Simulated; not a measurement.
**Sn3O2 under compression: one row to predict**

The structure comes from a proposed guess, relaxed at this level; another structure or a mixture of phases may lie lower.

All numbers below come from DFT PBE, scalar-relativistic, plane waves, PAW. Cutoff 420 eV, Γ-centred 8×8×2 mesh (10-atom cell), Gaussian smearing of 0.10 eV, no spin polarisation.

```yaml
crystal:
  lattice:
    - [3.78627, 0.00000, 0.00000]
    - [0.00000, 3.78627, 0.00000]
    - [0.00000, 0.00000, 14.80722]
  atoms:
    - { symbol: Sn, position: [0.00000, 0.50000, 0.25362] }
    - { symbol: Sn, position: [0.50000, 0.00000, 0.09252] }
    - { symbol: Sn, position: [0.50000, 0.00000, 0.74638] }
    - { symbol: Sn, position: [0.00000, 0.50000, 0.90748] }
    - { symbol: Sn, position: [0.50000, 0.00000, 0.43455] }
    - { symbol: Sn, position: [0.00000, 0.50000, 0.56545] }
    - { symbol: O, position: [0.50000, 0.50000, 0.17198] }
    - { symbol: O, position: [0.00000, 0.00000, 0.17198] }
    - { symbol: O, position: [0.50000, 0.50000, 0.82802] }
    - { symbol: O, position: [0.00000, 0.00000, 0.82802] }
```

The cell was set to several volumes, with shape and atoms relaxed at each where symmetry leaves them free. Pressure is positive in compression, and energies count from the lowest row. No row has a gap on its mesh.

```tsv
row	V (Å³/atom)	P (GPa)	ΔE (meV/atom)
1	18.680	3.41	19.6
2	19.317	2.03	8.9
3	19.954	?	?
4	20.591	0.60	1.5
5	21.227	0.00	0.0
6	21.864	-0.44	1.1
7	22.501	-0.60	2.8
```

Problem. Find B = −V·ΔP/ΔV from rows 4 and 6 and from rows 1 and 2, and from the two its slope B′ and its value B0 at zero pressure.

Solution. Rows 4 and 6 give −(20.591 + 21.864)/2 × (-0.44 − (0.60))/(21.864 − 20.591) = 17.3 GPa at a mean pressure of 0.08 GPa. Rows 1 and 2 give −(18.680 + 19.317)/2 × (2.03 − (3.41))/(19.317 − 18.680) = 41.2 GPa at a mean pressure of 2.72 GPa. So B′ = (41.2 − 17.3)/(2.72 − (0.08)) = 9.05 and B0 = 17.3 − 9.05 × (0.08) = 16.6 GPa. A third-order Birch–Murnaghan fit to all the energies gives B0 = 11.9 GPa and B′ = 16.0.

Problem. Estimate the pressure and energy of row 3.

Solution. From row 5, V0 = 21.227 × (1 + (0.00)/16.6) = 21.227 Å³/atom. Murnaghan's form P = (B0/B′)·[(V0/V)^B′ − 1] gives (16.6/9.05) × [(21.227/19.954)^9.05 − 1] = 1.38 GPa; the computed pressure is 0.88 GPa, so the estimate is off by +0.50 GPa. The work of compression from row 4, with the mean of the two pressures, gives ΔE = 1.5 + (1.38 + 0.60)/2 × (20.591 − 19.954)/160.2 × 1000 = 5.4 meV/atom (1 eV/Å³ = 160.2 GPa); the computed value is 3.5 meV/atom.

No dispersion correction is applied, so the spacing and binding between layers, chains or molecules are poorly described. All volumes keep the k mesh of the relaxed cell. A later test with randomly moved atoms ended 3 meV/atom lower on a coarse mesh, in P2_1/m at a loose tolerance, which is no clear verdict on its stability.

Wall-clock times with 10 atoms in the input, where recorded: PBE cell relaxation (2 runs), 56 to 59 s each; PBE fixed-volume relaxation (6 runs), 2.8 to 3.4 min each. They ran on one thread of Arm Neoverse V2. Launch command: `dft run input.yaml --threads 1 --pin off --max-ram 2560MiB --backend cpu --events-out ev --progress --plain --runs-dir out`. This isn't a like-for-like benchmark. The hosts were shared with other jobs. The program was a development build.
